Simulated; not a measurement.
# Competing defect configurations in zincblende ZnS, charge 0

Calculated with an electronic-structure code (density functional theory, PAW, plane waves); no spin–orbit coupling unless a column names it. Supercell Zn31AlS31, charge 0, a = 10.713 Å, b = 10.713 Å, c = 10.713 Å, α = 90.00°, β = 90.00°, γ = 90.00°, the single k point (¼, ¼, ¼) without its symmetry partners. All starts hold the same atoms, so total energies compare directly. Each was relaxed with PBEsol in a fixed cell; other functionals are single points on PBEsol atoms.

Starts (places in fractions of the cell):
- start 1: Al started on a Zn site and a S vacancy, 5.84 Å apart on the ideal sites at (0.500, 0.500, 0.500; 0.125, 0.125, 0.625)
- start 2: Al started on a Zn site and a S vacancy, 4.44 Å apart on the ideal sites at (0.500, 0.500, 0.500; 0.125, 0.625, 0.625)
- start 3: Al started on a Zn site and a S vacancy, 6.96 Å apart on the ideal sites at (0.500, 0.500, 0.500; 0.125, 0.125, 0.125)
- start 4: Al started on a Zn site and a S vacancy, 2.32 Å apart on the ideal sites at (0.500, 0.500, 0.500; 0.625, 0.625, 0.625)

Q: Which start is likely to end lowest, and by about how much?

A: PBEsol: start 2, by 0.12 eV over the next; r²SCAN: start 2, by 0.16 eV over the next.

| start | PBEsol energy above the lowest (eV) | r²SCAN energy above the lowest (eV) | moment (μB; PBEsol, r²SCAN) | nearest atoms at the end (Å) |
| --- | --- | --- | --- | --- |
| start 1 | 0.12 | 0.19 | 1.0; 1.0 | S 2.27, S 2.29, S 2.29, S 2.29 |
| start 2 | 0.00 | 0.00 | 1.0; 1.0 | S 2.27, S 2.27, S 2.29, S 2.30 |
| start 3 | 0.16 | 0.16 | 1.0; 1.0 | S 2.28, S 2.29, S 2.29, S 2.29 |
| start 4 | 0.15 | 0.23 | 1.0; 1.0 | S 2.33, S 2.34, S 2.34, Zn 3.33 |

The functionals agree on the lowest. By r²SCAN the Boltzmann weight of the second against the lowest is about 0.1 at 1000 K, before site counts and vibrations. By r²SCAN, against the pair started farthest apart (start 3), the nearest (start 4) lies 0.07 eV higher, and the lowest (start 2) binds by 0.16 eV; the far pair isn't yet free of its partner and images.

Nearest atoms count from the first placed atom, else from the first vacant site. Each end is a point of small forces, not tested as a minimum, and a lower structure may exist that no start reached.

Run times: 8 timed runs behind this (inputs of 63 atoms) took 10 to 25 s of wall time each (median 11 s), on one NVIDIA GB300 GPU, with 8 threads of Arm Neoverse V2. For example: r2SCAN single point (4 runs), 10 to 11 s each; PBEsol relaxation (3 runs), 11 to 25 s each. Launch command: `dft run in.yaml --threads 8 --pin off --max-ram 118750MiB --runs-dir r --events-out ev --progress --plain --backend cuda --devices 0,`. This isn't a like-for-like benchmark. The hosts were shared, so the times are rough. The program was a development build.
